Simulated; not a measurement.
**Two states of Ti₂Br₂ClO₂**

```xyz
7
Lattice="3.9390 0.0430 -0.0628 0.0396 3.6915 0.0456 -0.1414 0.1115 9.1758" Properties=species:S:1:pos:R:3 pbc="T T T"
Ti    0.9420    2.8789    1.1609
Ti    2.7023    1.0187    8.2470
O     0.7494    1.0796    8.6210
O     3.0602    2.7535    0.5810
Br    1.0791    0.8565    3.1981
Br    3.1111    3.0298    6.1748
Cl    2.9693    2.9314    3.6713
```

The numbers come from plane-wave PAW DFT: r2SCAN, with U = 4.21 eV and J = 0.69 eV on Ti d (all-electron-ortho-atomic projectors), 500 eV, 5×5×2 (shifted by 0.5, 0, 0.5 steps) k points, gaussian occupations (width 0.0259 eV). Nothing was relaxed. The cell carries a charge of +2 e on a uniform background.

State A: Ti1 up, Ti2 up, Br6 down (collinear spin). State B: Ti1 up, Ti2 down, Br6 up (collinear spin).

Problem. Which state is lower, and how do they differ?

Solution. State A is lower by 2.6 meV an atom at zero smearing. So small a gap isn't resolved on this mesh where a state is a metal.

| state | free energy (meV/atom) | largest moment in a small sphere (μB) | net moment (μB/cell) | gap on mesh (eV) | pressure (GPa) | largest force (eV/Å) |
| --- | --- | --- | --- | --- | --- | --- |
| A | 0.0 | 0.69 | 0.92 | metal | n/a | 2.49 |
| B | 2.6 | 0.69 | 1.08 | metal | n/a | 2.53 |

Origin: a cell with a point defect, so it need not be a known compound. Caveats: the k mesh is coarse if the cell is a metal; atoms or cell far from equilibrium; charged cell with a uniform background.

Two timed runs behind this (inputs of 7 atoms) took 95 s of wall time each, on one thread (processor not recorded). The program was a development build.
